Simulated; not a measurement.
Theory: DFT PBE, scalar-relativistic, plane waves, PAW. All cells share a 420 eV cutoff and Γ-centred k meshes spaced about 0.3 Å⁻¹ or finer (0.25 for metals, 2π included). No spin polarisation.

These are static total energies at zero pressure.

Compare these two cells of RbLaSn3, each relaxed at this level.

A.

```
Rb La Sn
1.0
     5.30641    0.00000    0.00000
     0.00000    5.30641    0.00000
     0.00000    0.00000    6.75418
Rb La Sn
1 1 3
Direct
  0.50000 0.50000 0.65357
  0.00000 0.00000 0.94288
  0.50000 0.00000 0.21608
  0.00000 0.50000 0.21608
  0.00000 0.00000 0.45011
```

B.

```
Rb La Sn
1.0
     4.11534    2.37599    3.67502
    -4.11534    2.37599    3.67502
     0.00000   -4.75199    3.67502
Rb La Sn
1 1 3
Direct
  0.03426 0.03426 0.03426
  0.62979 0.62979 0.62979
  0.47336 0.47336 0.12324
  0.47336 0.12324 0.47336
  0.12324 0.47336 0.47336
```

Question: Which would you expect to be lower, and how large is the difference?

Answer: A is lower, by 30 meV/atom. A has space group P4mm (No. 99), 38.0 Å³/atom and no gap on its mesh; B has space group R3m (No. 160), 43.1 Å³/atom and no gap. Counting all near atoms (those within 1.25 times the shortest distance at each site; a plus sign parts nearer from farther groups; a slash parts the counts of unlike sites), A has Rb 16, La 6, Sn 6/4+4 and B has Rb 16, La 6, Sn 4. The denser one is the lower, and pressure would at first widen the difference. In A, Rb is surrounded by 8 Sn at 3.97–4.00 Å, 4 La at 4.23 Å and 4 Sn at 4.63 Å; La has 6 Sn at 3.23–3.43 Å and 4 Rb at 4.23 Å; around Sn on a site of symmetry 2mm lie 2 Sn at 3.09 Å, 2 La at 3.23 Å, 4 Sn at 3.75 Å, 2 Rb at 3.97 Å and 2 Rb at 4.63 Å; 1 more site not described. In B, Rb is surrounded by 3 Sn at 3.92 Å, 6 Sn at 4.18 Å, 1 La at 4.46 Å, 3 La at 4.82 Å and 3 Sn at 4.89 Å; around La lie 3 Sn at 3.16 Å, 3 Sn at 3.44 Å, 1 Rb at 4.46 Å and 3 Rb at 4.82 Å; around Sn lie 2 Sn at 2.88 Å, 1 La at 3.16 Å, 1 La at 3.44 Å, 1 Rb at 3.92 Å, 2 Rb at 4.18 Å, 4 Sn at 4.55 Å and 1 Rb at 4.89 Å. Both come from trial cells of a structure search, whose lowest cell (Pmmm, 35.7 Å³/atom) lies 182 meV/atom below the lower of the two.

Cells relaxed within their symmetry can be saddle points. Some structure types and database cells were kept out of the candidates from the start, so a known form may be missing.

Run times: 3 of the runs behind this (PBE cell relaxation; inputs of 5 atoms) took 6.5 to 7.1 min of wall time each, on one thread of Intel Xeon at 2.5 GHz (Skylake/Cascade Lake). Launch command: `dft run input.yaml --threads 1 --pin off --max-ram 2560MiB --backend cpu --events-out ev --progress --plain --runs-dir out`. The hosts were shared with other jobs. The program was a development build.
